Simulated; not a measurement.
Start of a relaxation of CdO:

```cif
data_structure
_symmetry_space_group_name_H-M 'Fddd:1'
_symmetry_Int_Tables_number 70
_cell_length_a 6.4455
_cell_length_b 8.8237
_cell_length_c 8.8237
_cell_angle_alpha 90.000
_cell_angle_beta 90.000
_cell_angle_gamma 90.000
_cell_volume 501.83
loop_
_atom_site_label
_atom_site_type_symbol
_atom_site_symmetry_multiplicity
_atom_site_Wyckoff_symbol
_atom_site_fract_x
_atom_site_fract_y
_atom_site_fract_z
_atom_site_occupancy
Cd1 Cd 16 f 0.00000 0.15893 0.50000 1
O1 O 16 g 0.25000 0.75000 0.40893 1
```

Level of theory: DFT PBE, scalar-relativistic, plane waves, PAW. Cutoff 420 eV, Gaussian smearing, Γ-centred meshes. Cell and atoms relax first on a coarse mesh and then on a converged one. In between, the cell is made exact in the group found at 0.06 Å. The steps can't lower the symmetry of their start. No spin polarisation.

A guess keeps its type if space group and coordination stay and the shape of the cell changes little (axis ratios within about 15 %, angles within 6°); the volume may change.

Q: Will the relaxed cell still be of the starting type?

A: It keeps its type. The symmetry stays Fddd (No. 70). The volume per atom grows by 40.3 %, from 15.7 to 22.0 Å³. The shortest distance goes from 1.97 Å (Cd–O) to 2.15 Å (Cd–O). Counting neighbours within 15 % of an atom's shortest distance, the start has Cd 4, O 4 and the end Cd 4, O 4.

Formation energies are uncorrected and refer to the elements' standard structures at the same level (O₂ as a molecule).

Q: At what energy does it end?

A: −0.902 eV/atom. A negative formation energy is needed for stability but isn't enough: competing phases decide.

The last run used an 8×8×8 mesh for its 8-atom cell and Gaussian smearing of 0.01 eV. Symmetry constrained the relaxation, so the result can be a saddle point.

Wall-clock times with 8 atoms in the input, where recorded: PBE single point, 3.8 s; PBE cell relaxation (2 runs), 52 s to 4 min each. They ran on one thread of Intel Xeon 6975P-C (Granite Rapids). Launch command: `dft run input.yaml --threads 1 --pin off --max-ram 2560MiB --backend cpu --events-out ev --progress --plain --runs-dir out`. The times give a sense of scale, and aren't a controlled comparison. The hosts were shared with other jobs. The program was a development build.
